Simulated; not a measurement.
Computed with DFT PBE, scalar-relativistic, plane waves, PAW. Settings: cutoff 420 eV, Γ-centred meshes spaced at most about 0.3 Å⁻¹, and about 0.25 Å⁻¹ or finer for metals (2π included), Gaussian smearing. Spin is collinear in cells that carry moments; the others ran without spin or lost their moments.

All energies are static (0 K, no zero-point motion).

**Question.** Order these relaxed structures of Tl₃ReTe₄ by energy, lowest first, with the energy over the lowest of them.
A.
(parallel moments up to 0.2 μB)
```cif
data_structure
_symmetry_space_group_name_H-M 'I-43m'
_symmetry_Int_Tables_number 217
_cell_length_a 8.3292
_cell_length_b 8.3292
_cell_length_c 8.3292
_cell_angle_alpha 90.000
_cell_angle_beta 90.000
_cell_angle_gamma 90.000
_cell_volume 577.84
loop_
_atom_site_label
_atom_site_type_symbol
_atom_site_symmetry_multiplicity
_atom_site_Wyckoff_symbol
_atom_site_fract_x
_atom_site_fract_y
_atom_site_fract_z
_atom_site_occupancy
Tl1 Tl 6 b 0.50000 0.00000 0.00000 1
Te1 Te 8 c 0.82398 0.17602 0.17602 1
Re1 Re 2 a 0.00000 0.00000 0.00000 1
```

B.
(no moments)
```cif
data_structure
_symmetry_space_group_name_H-M 'P-43m'
_symmetry_Int_Tables_number 215
_cell_length_a 7.0984
_cell_length_b 7.0984
_cell_length_c 7.0984
_cell_angle_alpha 90.000
_cell_angle_beta 90.000
_cell_angle_gamma 90.000
_cell_volume 357.66
loop_
_atom_site_label
_atom_site_type_symbol
_atom_site_symmetry_multiplicity
_atom_site_Wyckoff_symbol
_atom_site_fract_x
_atom_site_fract_y
_atom_site_fract_z
_atom_site_occupancy
Tl1 Tl 3 c 0.00000 0.50000 0.50000 1
Re1 Re 1 a 0.00000 0.00000 0.00000 1
Te1 Te 4 e 0.79332 0.79332 0.79332 1
```

C.
(no moments)
```cif
data_structure
_symmetry_space_group_name_H-M 'Pmm2'
_symmetry_Int_Tables_number 25
_cell_length_a 3.3805
_cell_length_b 9.0037
_cell_length_c 8.6198
_cell_angle_alpha 90.000
_cell_angle_beta 90.000
_cell_angle_gamma 90.000
_cell_volume 262.36
loop_
_atom_site_label
_atom_site_type_symbol
_atom_site_symmetry_multiplicity
_atom_site_Wyckoff_symbol
_atom_site_fract_x
_atom_site_fract_y
_atom_site_fract_z
_atom_site_occupancy
Tl1 Tl 1 a 0.00000 0.00000 0.26094 1
Tl2 Tl 1 b 0.00000 0.50000 0.70860 1
Tl3 Tl 1 d 0.50000 0.50000 0.31492 1
Re1 Re 1 c 0.50000 0.00000 0.78674 1
Te1 Te 2 g 0.00000 0.18936 0.92718 1
Te2 Te 2 h 0.50000 0.19948 0.53722 1
```

**Answer.** A (0 meV/atom), C (41 meV/atom), B (97 meV/atom). Forms: A I-43m; C Pmm2; B P-43m. Counting Te atoms around Re and Tl (those within 1.25 times the shortest such distance or 1.15 times the sum of covalent radii; a plus sign parts nearer from farther groups; the shortest distance is added where it is long for a bond; a slash parts the counts of unlike sites): A has Tl 4+4 from 3.4 Å, Re 4; C has Tl 2/6 from 3.3 Å/6 from 3.4 Å, Re 6; B has Tl 4, Re 4. All come from invented guesses.

These runs have no spin–orbit coupling, which can matter for Re, Te and Tl. The magnetic state reached may not be the lowest. Cells relaxed within their symmetry can be saddle points. Some candidate types were left out of the draw beforehand, so a known form may be missing.
